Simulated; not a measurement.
Level of theory: DFT, r²SCAN, scalar-relativistic, no spin polarisation; plane waves to 500 eV with PAW datasets, Γ-centred 10×10×10 mesh, 0.05 eV Gaussian smearing; PAW files: the program's generated set soft_2.

A crystal of composition XP, relaxed at this level of theory, gives this pattern between 10° and 80°.

Cu Kα1 powder pattern (kinematic, no thermal factors).
| 2θ (°) | relative intensity |
| --- | --- |
| 27.97 | 93 |
| 32.41 | 100 |
| 46.49 | 74 |
| 55.14 | 47 |
| 57.82 | 26 |
| 67.86 | 12 |
| 74.93 | 19 |
| 77.23 | 34 |

Problem. Which lattice and cell does the pattern come from?

Solution. Cubic, space group Fm-3m (No. 225), a = 5.520 Å, b = 5.520 Å, c = 5.520 Å, α = 90.00°, β = 90.00°, γ = 90.00°. The line positions fix the lattice at most, not the space group, and lines under 1 % of the strongest aren't listed; this is the group of the computed cell.

The calculation on XP, where X is one element, gave:

```json
{
 "Band gap": "zero (metallic)",
 "Density of states at the Fermi level": "0.08 states/(eV·atom) (so small a value isn't resolved on this mesh)",
 "Bader charges": "X 1.81; P -1.81 e",
 "f electrons (orthogonalised atomic orbitals)": "X 13.99",
 "Formation energy from the elements (0 K, uncorrected)": "-1.81 eV/atom",
 "Bulk modulus (Birch–Murnaghan)": "95 GPa",
 "Pressure derivative B0′": "3.8"
}
```

Sites: X on 4b, P on 4a.

Problem. Which element is X?
A. Yb
B. Lu
C. Hf
D. Ta

Solution. B. X is Lu, so the compound is LuP.

The cell was built from a prototype; rock salt is the usual structure of such lanthanide and actinide compounds.

No spin–orbit coupling, a notable omission for heavy elements.

Timing: 6 of the runs behind this (r2SCAN single point; inputs of 2 atoms) took 2.5 to 13 s of wall time each (median 2.9 s), on 2 threads of Arm Neoverse V2. Launch command: `dft run input.yaml --threads 2 --pin off --max-ram 2662MiB --backend cpu --events-out ev --progress --plain --runs-dir out`. The hosts were shared with other jobs. The program was a development build.
